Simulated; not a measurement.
# Pressure against volume in CaF2

The cell was reached from a generator's guess, though it ends in a space group that the part of the Crystallography Open Database at hand lists for this formula.

Level of theory: DFT PBE, scalar-relativistic, plane waves, PAW. The final run on the 3-atom cell used 420 eV, a Γ-centred 8×8×8 mesh, 0.02 eV smearing and no spin polarisation.

```cif
data_structure
_symmetry_space_group_name_H-M 'P 1'
_symmetry_Int_Tables_number 1
_cell_length_a 3.8967
_cell_length_b 3.8967
_cell_length_c 3.8967
_cell_angle_alpha 60.000
_cell_angle_beta 60.000
_cell_angle_gamma 60.000
_cell_volume 41.84
loop_
_atom_site_label
_atom_site_type_symbol
_atom_site_fract_x
_atom_site_fract_y
_atom_site_fract_z
_atom_site_occupancy
Ca1 Ca 0.50000 0.50000 0.50000 1
F1 F 0.25000 0.25000 0.25000 1
F2 F 0.75000 0.75000 0.75000 1
```

The cell was set to several volumes, with shape and atoms relaxed at each where symmetry leaves them free. Pressure is positive in compression, and energies count from the lowest row.

```csv
row,V (Å³/atom),P (GPa),ΔE (meV/atom),gap on mesh (eV)
1,12.272,13.21,61.4,7.93
2,12.691,9.04,32.5,7.72
3,13.109,?,?,?
4,13.528,2.54,3.2,7.32
5,13.946,0.01,0.0,7.14
6,14.364,-2.14,2.9,6.97
7,14.783,-3.96,10.9,6.81
8,15.341,-5.97,28.3,6.61
```

Question: Find B = −V·ΔP/ΔV from rows 4 and 6 and from rows 1 and 2, and from the two its slope B′ and its value B0 at zero pressure.

Answer: Rows 4 and 6 give −(13.528 + 14.364)/2 × (-2.14 − (2.54))/(14.364 − 13.528) = 78.1 GPa at a mean pressure of 0.20 GPa. Rows 1 and 2 give −(12.272 + 12.691)/2 × (9.04 − (13.21))/(12.691 − 12.272) = 124.2 GPa at a mean pressure of 11.12 GPa. So B′ = (124.2 − 78.1)/(11.12 − (0.20)) = 4.22 and B0 = 78.1 − 4.22 × (0.20) = 77.3 GPa. A third-order Birch–Murnaghan fit to all the energies gives B0 = 77.5 GPa and B′ = 4.5.

Question: Estimate the pressure and energy of row 3.

Answer: From row 5, V0 = 13.946 × (1 + (0.01)/77.3) = 13.948 Å³/atom. Murnaghan's form P = (B0/B′)·[(V0/V)^B′ − 1] gives (77.3/4.22) × [(13.948/13.109)^4.22 − 1] = 5.48 GPa; the computed pressure is 5.52 GPa, so the estimate is off by -0.04 GPa. The work of compression from row 4, with the mean of the two pressures, gives ΔE = 3.2 + (5.48 + 2.54)/2 × (13.528 − 13.109)/160.2 × 1000 = 13.7 meV/atom (1 eV/Å³ = 160.2 GPa); the computed value is 13.7 meV/atom.

Question: Fit the gap against pressure through the other rows and estimate it at the computed pressure of row 3.

Answer: Over the 7 rows the mean pressure is 1.8186 GPa and the mean gap is 7.214 eV. The sums of products of deviations are S_xx = 295.4 and S_xy = 20.03, so the slope is 20.03/295.4 = 0.06781 (r = 0.99, rms misfit 0.05 eV). At 5.52 GPa the line gives 7.214 + (0.06781) × (5.52 − 1.8186) = 7.46 eV. The computed value is 7.51 eV, so the line is off by -0.05 eV, no more than the largest miss among the fitted rows (0.08 eV).

Kohn–Sham gaps at this level usually fall short of measured ones. All volumes keep the k mesh of the relaxed cell. A later test with randomly moved atoms came back to the same energy, though modes that don't fit the test's cell weren't probed.

Wall-clock times with 3 atoms in the input, where recorded: PBE single point (7 runs), 1 to 2 s each; PBE cell relaxation (2 runs), 3.8 to 6 s each. They ran on one thread of Intel Xeon at 2.7 GHz. Launch command: `dft run input.yaml --threads 1 --pin off --max-ram 2560MiB --backend cpu --events-out ev --progress --plain --runs-dir out`. This isn't a like-for-like benchmark. The hosts were shared with other jobs. The program was a development build.
